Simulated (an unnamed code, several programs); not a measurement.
KMgCl3 in the cubic perovskite structure, relaxed with PBE in the unnamed code (plane waves, PAW): it is cubic, Pm-3m (No. 221); a = 5.022 Å in the conventional setting, 25.33 Å³ an atom. K is surrounded by 12 Cl at 3.55 Å; Mg is surrounded by 6 Cl at 2.51 Å; Cl is surrounded by 2 Mg at 2.51 Å and 4 K at 3.55 Å. The cell was then scaled with its shape and fractional coordinates held. Computed, not measured; no magnetism was allowed, and whether the structure is a known phase isn't checked.

```csv
V (Å³/atom),E (meV/atom)
23.815,10.27
25.335,0.00
26.095,2.05
26.855,7.95
```

**Question.** Pass a cubic E = c₀ + c₁u + c₂u² + c₃u³, with u = V − 25.525 Å³, through these points.

**Answer.** c₀ = 0.11, c₁ = +1.325, c₂ = 3.790, c₃ = -0.2677 (meV and Å³).

**Question.** Where is the minimum, and what bulk modulus follows?

**Answer.** dE/du = 0 at u = -0.172, so V₀ = 25.35 Å³. B = V₀ d²E/dV² = 25.35 × (2c₂ + 6c₃u) = 25.35 × 7.857 = 199 meV/Å³, and 1 meV/Å³ is 0.16022 GPa: 32 GPa. A third-order Birch-Murnaghan fit to all five points gives 25.35 Å³ and 32 GPa.

**Question.** Predict the energy and the pressure at the withheld volume, 24.575 Å³.

**Answer.** With u = -0.950: E ≈ 2.50 meV and P = −dE/dV ≈ +1.06 GPa. The run gives 2.47 meV and, from its stress, +1.05 GPa.

Run times: 5 of the runs behind this (PBE single point; inputs of 5 atoms) took 1 to 1.1 s of wall time each (median 1.1 s), on 2 threads of Arm Neoverse V2. Launch command: `dft run input.yaml --threads 2 --pin off --max-ram 3686MiB --backend cpu --events-out ev --progress --plain --runs-dir out`. The hosts were shared with other jobs. The unnamed code was a development build.
